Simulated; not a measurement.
Method: DFT PBE, scalar-relativistic, plane waves, PAW. All cells share a 420 eV cutoff and Γ-centred k meshes spaced at most about 0.3 Å⁻¹ (about 0.25 or finer for metals, 2π included). No spin polarisation.

Each guess is relaxed in cell and atoms at zero pressure, on a coarse mesh first where it starts far from rest and then on a converged one. The steps can't lower the symmetry of the start, but it can rise. Energies are static (0 K, no zero-point motion).

Two unrelaxed guesses for BiTe₃O:

A.

```yaml
crystal:
  lattice:
    - [4.12724, 0.00000, 0.00000]
    - [0.00000, 4.12724, 0.00000]
    - [0.00000, 0.00000, 9.48376]
  atoms:
    - { symbol: Bi, position: [0.00000, 0.00000, 0.50000] }
    - { symbol: Te, position: [0.00000, 0.00000, 0.21775] }
    - { symbol: Te, position: [0.00000, 0.00000, 0.78225] }
    - { symbol: Te, position: [0.50000, 0.50000, 0.00000] }
    - { symbol: O, position: [0.00000, 0.00000, 0.00000] }
```

B.

```yaml
crystal:
  lattice:
    - [5.31050, 0.00000, 0.00000]
    - [0.00000, 5.31050, 0.00000]
    - [0.00000, 0.00000, 5.31050]
  atoms:
    - { symbol: Bi, position: [0.00000, 0.00000, 0.00000] }
    - { symbol: Te, position: [0.00000, 0.50000, 0.50000] }
    - { symbol: Te, position: [0.50000, 0.00000, 0.50000] }
    - { symbol: Te, position: [0.50000, 0.50000, 0.00000] }
    - { symbol: O, position: [0.50000, 0.50000, 0.50000] }
```

Task: Do they relax into the same structure? If not, which is lower?

Result: No. A ends lower, by 121 meV/atom. A: P4/mmm at 32.3 Å³/atom → P4/mmm at 29.1 Å³/atom; B: Pm-3m at 30.0 Å³/atom → Pm-3m (antiperovskite type) at 24.7 Å³/atom. Counting Bi or Te atoms around O (for each partner element, those within 1.25 times its shortest distance or 1.15 times the sum of covalent radii, where it is the nearest in units of that sum or under 1.3; the shortest distance is added where it is long for a bond), the end of A has O 4 and the end of B has O 6 from 2.5 Å. End of A. Conventional cell: a = 3.256 Å, c = 13.725 Å. Bi has 2 Te at 3.16 Å and 4 Bi at 3.26 Å; around Te on a site of symmetry 4mm lie 1 Bi at 3.16 Å, 4 Te at 3.26 Å and 1 O at 3.71 Å; around O lie 4 Te at 2.30 Å, 4 O at 3.26 Å and 2 Te at 3.71 Å; 1 more site not described. End of B. Conventional cell: a = 4.978 Å. Around Bi lie 12 Te at 3.52 Å; Te has 2 O at 2.49 Å, 4 Bi at 3.52 Å and 8 Te at 3.52 Å; around O lie 6 Te at 2.49 Å.

Ends held by symmetry can be saddle points. Weakly bound directions are ill-defined at this level, which has no dispersion term (P4/mmm), and this can change margins and order among such cells. Spin–orbit coupling, which can matter for Bi and Te, is left out. In P4/mmm, Pm-3m an odd number of electrons in the primitive cell allows no gap without spin; a larger cell or a magnetic state could open one.
